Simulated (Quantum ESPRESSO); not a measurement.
# HfC (Imm2) in Quantum ESPRESSO: convergence with smearing width

Aim: find how far smearing width must go before the results for HfC settle, at LDA. This setting moves, with any that are tied to it; all else stays.

All numbers are computed with Quantum ESPRESSO 7.5; they aren't measurements. Logs are shortened: lines on timing, memory, paths and dates and some standing lists are left out, and cuts for length are marked.

### 1 Starting point

It takes space group Imm2 (No. 44, orthorhombic). Conventional cell: a = 2.793 Å, b = 4.994 Å, c = 3.695 Å, α = 90.00°, β = 90.00°, γ = 90.00°. Hf (site symmetry mm2) is surrounded by 2 C at 1.80 Å. Around C (site symmetry mm2) lie 2 Hf at 1.80 Å.

The cell was built by a generator and needn't be a form met in nature.

### 2 With smearing width 0.5 eV

Contents of pw.in:

```
&CONTROL
  calculation = 'scf'
  prefix = 'pwscf'
  outdir = './tmp'
  pseudo_dir = './pseudo'
  tprnfor = .true.
  tstress = .true.
  disk_io = 'nowf'
/
&SYSTEM
  ibrav = 0
  nat = 2
  ntyp = 2
  ecutwfc = 132
  nbnd = 22
  occupations = 'smearing'
  smearing = 'fd'
  degauss = 0.03674932
/
&ELECTRONS
  conv_thr = 4d-10
  electron_maxstep = 120
  mixing_beta = 0.5
/
ATOMIC_SPECIES
Hf   178.4900 Hf.upf
C     12.0110 C.upf
CELL_PARAMETERS angstrom
  -1.3966732300    2.4971805100    1.8473367300
   1.3966732300   -2.4971805100    1.8473367300
   1.3966732300    2.4971805100   -1.8473367300
ATOMIC_POSITIONS crystal
Hf     0.9847118300    0.9847118300    0.0000000000
C      0.6794548300    0.1794548300    0.5000000000
K_POINTS automatic
8 8 8 0 0 0
```

Potentials or basis: PseudoDojo 0.4.1 SR LDA stringent.

Started as:

```sh
> OMP_NUM_THREADS=1 pw.x -in pw.in > pw.out
```

Run time: 2.3 min. Hardware: 1 thread of Arm Neoverse V2, shared host; peak memory 0.22 GiB.

What came out:

```yaml
Free_energy: -7896.5648 eV
Pressure: 54.2 GPa
Largest_force: 10.820 eV/Å
```

### 3 With smearing width 0.3 eV

Edit pw.in of step 2 so:

```diff
@@ -17,3 +17,3 @@
   smearing = 'fd'
-  degauss = 0.03674932
+  degauss = 0.02204959
 /
```

Potentials or basis: PseudoDojo 0.4.1 SR LDA stringent.

Started as:

```sh
> OMP_NUM_THREADS=1 pw.x -in pw.in > pw.out
```

It took 2.2 min on 1 thread of Arm Neoverse V2, shared host; peak memory 0.22 GiB.

Results:

* Free energy: -7896.4402 eV
* Pressure: 54.1 GPa
* Largest force: 10.768 eV/Å

### 4 With smearing width 0.2 eV

Edit pw.in of step 3 so:

```diff
@@ -17,3 +17,3 @@
   smearing = 'fd'
-  degauss = 0.02204959
+  degauss = 0.01469973
 /
```

Started as:

```sh
> OMP_NUM_THREADS=1 pw.x -in pw.in > pw.out
```

Wall time 2.2 min (1 thread of Arm Neoverse V2, shared host); peak memory 0.22 GiB.

What came out:

```yaml
Free_energy: -7896.4156 eV
Pressure: 54.3 GPa
Largest_force: 10.763 eV/Å
```

### 5 With smearing width 0.136 eV

Edit pw.in of step 4 so:

```diff
@@ -17,3 +17,3 @@
   smearing = 'fd'
-  degauss = 0.01469973
+  degauss = 0.00999582
 /
```

Started as:

```sh
> OMP_NUM_THREADS=1 pw.x -in pw.in > pw.out
```

It took 2.2 min on 1 thread of Arm Neoverse V2, shared host; peak memory 0.22 GiB.

What came out:

```yaml
Free_energy: -7896.4090 eV
Pressure: 54.5 GPa
Largest_force: 10.770 eV/Å
```

### 6 With smearing width 0.1 eV

Edit pw.in of step 5 so:

```diff
@@ -17,3 +17,3 @@
   smearing = 'fd'
-  degauss = 0.00999582
+  degauss = 0.00734986
 /
```

Potentials or basis: PseudoDojo 0.4.1 SR LDA stringent.

Started as:

```sh
> OMP_NUM_THREADS=1 pw.x -in pw.in > pw.out
```

Run time: 2.2 min. Hardware: 1 thread of Arm Neoverse V2, shared host; peak memory 0.22 GiB.

It converged, with:

* Free energy: -7896.4073 eV
* Pressure: 54.5 GPa
* Largest force: 10.775 eV/Å
* Band gap on the k mesh: 0.42 eV, indirect (least direct gap 0.74 eV)

### 7 With smearing width 0.05 eV

Edit pw.in of step 6 so:

```diff
@@ -17,3 +17,3 @@
   smearing = 'fd'
-  degauss = 0.00734986
+  degauss = 0.00367493
 /
```

Started as:

```sh
> OMP_NUM_THREADS=1 pw.x -in pw.in > pw.out
```

Wall time 2.3 min (1 thread of Arm Neoverse V2, shared host); peak memory 0.22 GiB.

Results (log left out):

```yaml
Free_energy: -7896.4065 eV
Pressure: 54.6 GPa
Largest_force: 10.780 eV/Å
Band_gap_on_the_k_mesh: 0.42 eV, indirect (least direct gap 0.74 eV)
```

### 8 With smearing width 0.025 eV

Edit pw.in of step 7 so:

```diff
@@ -17,3 +17,3 @@
   smearing = 'fd'
-  degauss = 0.00367493
+  degauss = 0.00183747
 /
```

Started as:

```sh
> OMP_NUM_THREADS=1 pw.x -in pw.in > pw.out
```

Wall time 2.3 min (1 thread of Arm Neoverse V2, shared host); peak memory 0.22 GiB.

It converged, with:

* Free energy: -7896.4064 eV
* Pressure: 54.6 GPa
* Largest force: 10.781 eV/Å
* Band gap on the k mesh: 0.42 eV, indirect (least direct gap 0.74 eV)

### 9 With smearing width 0.01 eV

Edit pw.in of step 8 so:

```diff
@@ -17,3 +17,3 @@
   smearing = 'fd'
-  degauss = 0.00183747
+  degauss = 0.00073499
 /
```

Potentials or basis: PseudoDojo 0.4.1 SR LDA stringent.

Started as:

```sh
> OMP_NUM_THREADS=1 pw.x -in pw.in > pw.out
```

pw.out:

```text
This program is part of the open-source Quantum ESPRESSO suite
     for quantum simulation of materials; please cite
[... 9 lines left out ...]
     --------------------
     sticks:   dense  smooth     PW     G-vecs:    dense   smooth      PW
     Sum        1595    1595    521                35633    35633    6659

     Using Slab Decomposition

     bravais-lattice index     =            0
     lattice parameter (alat)  =       6.4360  a.u.
     unit-cell volume          =     173.9191 (a.u.)^3
     number of atoms/cell      =            2
     number of atomic types    =            2
     number of electrons       =        30.00
     number of Kohn-Sham states=           22
     kinetic-energy cutoff     =     132.0000  Ry
     charge density cutoff     =     528.0000  Ry
     scf convergence threshold =      4.0E-10
     mixing beta               =       0.5000
     number of iterations used =            8  plain     mixing
     Exchange-correlation= SLA  PW   NOGX NOGC
                           (   1   4   0   0   0   0   0)

     celldm(1)=   6.435970  celldm(2)=   0.000000  celldm(3)=   0.000000
     celldm(4)=   0.000000  celldm(5)=   0.000000  celldm(6)=   0.000000

     crystal axes: (cart. coord. in units of alat)
               a(1) = (  -0.410090   0.733221   0.542414 )
               a(2) = (   0.410090  -0.733221   0.542414 )
               a(3) = (   0.410090   0.733221  -0.542414 )

     reciprocal axes: (cart. coord. in units 2 pi/alat)
               b(1) = (  0.000000  0.681923  0.921805 )
               b(2) = (  1.219243  0.000000  0.921805 )
               b(3) = (  1.219243  0.681923  0.000000 )

     PseudoPot. # 1 for Hf read from file:
     Hf.upf
     Pseudo is Norm-conserving + core correction, Zval = 26.0
     Generated using ONCVPSP code by D. R. Hamann
     Using radial grid of 1618 points,  8 beta functions with:
                l(1) =   0
                l(2) =   0
                l(3) =   1
                l(4) =   1
                l(5) =   2
                l(6) =   2
                l(7) =   3
                l(8) =   3

     PseudoPot. # 2 for C  read from file:
     C.upf
     Pseudo is Norm-conserving + core correction, Zval =  4.0
     Generated using ONCVPSP code by D. R. Hamann
     Using radial grid of 1234 points,  4 beta functions with:
                l(1) =   0
                l(2) =   0
                l(3) =   1
                l(4) =   1

     atomic species   valence    mass     pseudopotential
     Hf               26.00   178.49000     Hf( 1.00)
     C                 4.00    12.01100     C ( 1.00)

      4 Sym. Ops. (no inversion) found

   Cartesian axes

     site n.     atom                  positions (alat units)
         1        Hf     tau(   1) = (   0.0000000   0.0000000   1.0682431  )
         2        C      tau(   2) = (   0.0000000   0.7332208   0.1946776  )

     number of k points=    95  Fermi-Dirac smearing, width (Ry)=  0.0007
                       cart. coord. in units 2pi/alat
        k(    1) = (   0.0000000   0.0000000   0.0000000), wk =   0.0039062
        k(    2) = (   0.1524054   0.0852403   0.0000000), wk =   0.0156250
        k(    3) = (   0.3048108   0.1704807   0.0000000), wk =   0.0156250
        k(    4) = (   0.4572162   0.2557210   0.0000000), wk =   0.0156250
        k(    5) = (  -0.6096216  -0.3409614   0.0000000), wk =   0.0078125
        k(    6) = (   0.1524054   0.0000000   0.1152256), wk =   0.0156250
[... 87 lines left out ...]
        k(   94) = (  -0.9144324   0.0000000   0.0000000), wk =   0.0078125
        k(   95) = (  -1.2192432  -0.6819228  -0.9218050), wk =   0.0039062

     Dense  grid:    35633 G-vectors     FFT dimensions: (  48,  48,  48)

     Initial potential from superposition of free atoms

     starting charge      29.9985, renormalised to      30.0000
     Starting wfcs are   21 randomized atomic wfcs +    1 random wfcs

     Self-consistent Calculation

     iteration #  1     ecut=   132.00 Ry     beta= 0.50
     Davidson diagonalization with overlap
     ethr =  1.00E-02,  avg # of iterations =  3.9

     total energy              =    -580.03408973 Ry
     estimated scf accuracy    <       0.99997833 Ry

     iteration #  2     ecut=   132.00 Ry     beta= 0.50
     Davidson diagonalization with overlap
     ethr =  3.33E-03,  avg # of iterations =  2.0

     total energy              =    -580.29022916 Ry
     estimated scf accuracy    <       0.43292806 Ry

     iteration #  3     ecut=   132.00 Ry     beta= 0.50
     Davidson diagonalization with overlap
     ethr =  1.44E-03,  avg # of iterations =  2.0
[... 36 lines left out ...]
     total energy              =    -580.37516650 Ry
     estimated scf accuracy    <          9.7E-09 Ry

     iteration #  9     ecut=   132.00 Ry     beta= 0.50
     Davidson diagonalization with overlap
     ethr =  3.25E-11,  avg # of iterations =  2.3

     total energy              =    -580.37516651 Ry
     estimated scf accuracy    <          1.0E-09 Ry

     iteration # 10     ecut=   132.00 Ry     beta= 0.50
     Davidson diagonalization with overlap
     ethr =  3.32E-12,  avg # of iterations =  2.0

     End of self-consistent calculation

          k = 0.0000 0.0000 0.0000 (  4453 PWs)   bands (ev):

   -42.4639 -11.3000 -11.0758 -10.7902   6.6738   7.7891   7.8577   7.8712
     7.9292   7.9567   8.0205   8.0740  14.5198  15.5127  17.4333  20.5792
    22.4141  23.7139  25.0674  25.8761  28.3270  29.1204

          k = 0.1524 0.0852 0.0000 (  4463 PWs)   bands (ev):

   -42.4447 -11.3075 -11.0971 -11.0370   7.0565   7.8029   7.8559   7.8765
     7.9283   7.9467   7.9887   8.2285  14.7739  15.7336  17.0830  20.2759
    20.9818  23.9276  25.2104  26.1626  30.0653  30.7324

          k = 0.3048 0.1705 0.0000 (  4473 PWs)   bands (ev):

   -42.3981 -11.7352 -11.2312 -11.0918   7.5681   7.8312   7.8612   7.8914
     7.9126   7.9291   7.9478   9.0078  14.2340  16.1006  17.7688  19.3295
    20.3021  22.7363  26.3382  27.8083  32.5129  33.0435
[... 541 lines left out ...]
          k =-0.9144 0.0000 0.0000 (  4458 PWs)   bands (ev):

   -42.3770 -11.7818 -11.4025 -11.3646   7.6833   7.8667   7.8764   7.9039
     7.9147   7.9185   7.9240  10.1090  14.4916  14.8817  17.9946  19.5146
    23.8028  25.2220  25.4413  26.4761  29.0437  31.2670

          k =-1.2192-0.6819-0.9218 (  4436 PWs)   bands (ev):

   -42.4292 -11.5652 -11.5351 -10.8853   7.5097   7.8424   7.8817   7.8902
     7.9133   7.9226   7.9932   9.1358  13.5534  15.4081  17.9091  21.8765
    24.1956  25.2845  25.4929  26.1919  28.1464  30.7754

     the Fermi energy is    18.9447 ev

!    total energy              =    -580.37516651 Ry
     estimated scf accuracy    <          1.1E-11 Ry
     smearing contrib. (-TS)   =      -0.00000000 Ry
     internal energy E=F+TS    =    -580.37516651 Ry

     The total energy is F=E-TS. E is the sum of the following terms:
     one-electron contribution =    -319.90410584 Ry
     hartree contribution      =     198.14007203 Ry
     xc contribution           =     -85.43346812 Ry
     ewald contribution        =    -373.17766457 Ry

     convergence has been achieved in  10 iterations

     Forces acting on atoms (cartesian axes, Ry/au):

     atom    1 type  1   force =    -0.00000000    0.00000000    0.41930859
     atom    2 type  2   force =     0.00000000   -0.00000000   -0.41930859

     Total force =     0.592992     Total SCF correction =     0.000006

     Computing stress (Cartesian axis) and pressure

          total   stress  (Ry/bohr**3)                   (kbar)     P=      546.18
   0.01028061  -0.00000000  -0.00000000         1512.33       -0.00       -0.00
  -0.00000000  -0.00222041   0.00000000           -0.00     -326.63        0.00
  -0.00000000  -0.00000000   0.00307842           -0.00       -0.00      452.85

=------------------------------------------------------------------------------=
   JOB DONE.
=------------------------------------------------------------------------------=
```

It took 2.3 min on 1 thread of Arm Neoverse V2, shared host; peak memory 0.22 GiB.

What came out:

* Free energy: -7896.4064 eV
* Pressure: 54.6 GPa
* Largest force: 10.781 eV/Å
* Band gap on the k mesh: 0.42 eV, indirect (least direct gap 0.74 eV)

### 10 Summary

| smearing width | energy less the tightest run, at zero smearing (meV/atom) | pressure (GPa) | largest force (eV/Å) | SCF cycles | CPU time (s) | peak memory (GiB) |
| --- | --- | --- | --- | --- | --- | --- |
| 0.5 eV | 34.62 | 54.22 | 10.820 | 10 | 140 | 0.22 |
| 0.3 eV | 9.77 | 54.15 | 10.768 | 10 | 130 | 0.22 |
| 0.2 eV | 2.85 | 54.33 | 10.763 | 10 | 130 | 0.22 |
| 0.136 eV | 0.84 | 54.46 | 10.770 | 10 | 130 | 0.22 |
| 0.1 eV | 0.35 | 54.53 | 10.775 | 10 | 130 | 0.22 |
| 0.05 eV | 0.04 | 54.61 | 10.780 | 10 | 140 | 0.22 |
| 0.025 eV | 0.00 | 54.62 | 10.781 | 10 | 140 | 0.22 |
| 0.01 eV | 0.00 | 54.62 | 10.781 | 10 | 140 | 0.22 |

Against the tightest run, the energy stays within 1 meV/atom from 0.136 eV on; the pressure stays within 0.1 GPa from 0.1 eV on; the largest force stays within 0.005 eV/Å from 0.05 eV on. The tightest run that finished is the yardstick and may itself not be fully converged.

Caveats: the pressure on the cell as given is tens of GPa; spin-orbit coupling is left out, which moves the levels of the heavy elements; forces of over 1 eV/Å show positions far from the minimum, so gaps and moduli don't describe the material at rest.
